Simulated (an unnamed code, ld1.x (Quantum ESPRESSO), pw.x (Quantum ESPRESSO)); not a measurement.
## silicon: does the ultrasoft potential hold in the solid?

* Element: Si
* Generator: ld1.x (Quantum ESPRESSO) 7.5
* Type: ultrasoft
* Functional: PBEsol
* Relativity: scalar-relativistic
* Frozen core: [Ne]
* Valence charge: 4
* Reference configuration: 3s2 3p2
* Partial waves: 3s (bound): rcut 1.50, rcutus 1.75 bohr; 3s channel at 2.75 Ry: rcut 1.50, rcutus 1.75 bohr; 3p (bound): rcut 1.15, rcutus 1.55 bohr; 3p channel at 0.3 Ry: rcut 1.15, rcutus 1.55 bohr; 3d channel at 0.35 Ry: rcut 1.55, rcutus 2.00 bohr; 3d channel at 2.55 Ry: rcut 1.55, rcutus 2.00 bohr
* Local potential: all-electron potential smoothed inside 1.55 bohr (lloc = -1)
* Core correction: a·sin(br)/r model core inside 1.70 bohr
* Augmentation charge: PSQ, inside the norm-conserving radii

Crystal test: bcc Si in pw.x 7.5, no spin, 15³ k-points, Fermi–Dirac smearing 0.01 Ry, cutoffs 40/400 Ry. The reference is all-electron LAPW (unnamed code) with the same functional, mesh and smearing; V0 and B0 come from Birch–Murnaghan fits to the pressures at five volumes. Errors are pseudo minus all-electron; Δ is the rms difference of the E(V) curves that follow from these fits, minima aligned, over ±6 % about the mean V0. Mesh and smearing are coarse, so the numbers serve the comparison and aren't converged zero-temperature values; the lattice is a test structure that the element need not adopt.

All-electron: a0 = 3.056 Å (V0 = 14.27 Å³/atom), B0 = 101.5 GPa.

How far does the potential miss the all-electron equation of state?

mean pressure error (GPa): +0.16; a0 (Å): 3.058; a0 error (%): +0.05; B0 error (%): +0.7; Δ (meV/atom): 0.5.

| V (Å³/atom) | P all-electron (GPa) | P pseudo (GPa) |
| --- | --- | --- |
| 13.541 | 5.98 | 6.21 |
| 13.898 | 2.87 | 3.06 |
| 14.254 | 0.14 | 0.30 |
| 14.610 | -2.26 | -2.15 |
| 14.967 | -4.35 | -4.25 |

At the middle volume, how do free energy and pressure move when the wave cutoff is lowered (ecutrho held at 400 Ry)?

```csv
cutoff (Ry),shift of F (meV/atom),shift of P (GPa)
18,+23.1,-0.56
24,+3.9,-0.08
32,+1.7,+0.07
```

The run at the middle volume (120 k-points, 6 iterations) took about 8.6 s on one core of a shared host (Intel(R) Xeon(R) Platinum 8488C, 192 threads, 744 GiB, load 105).
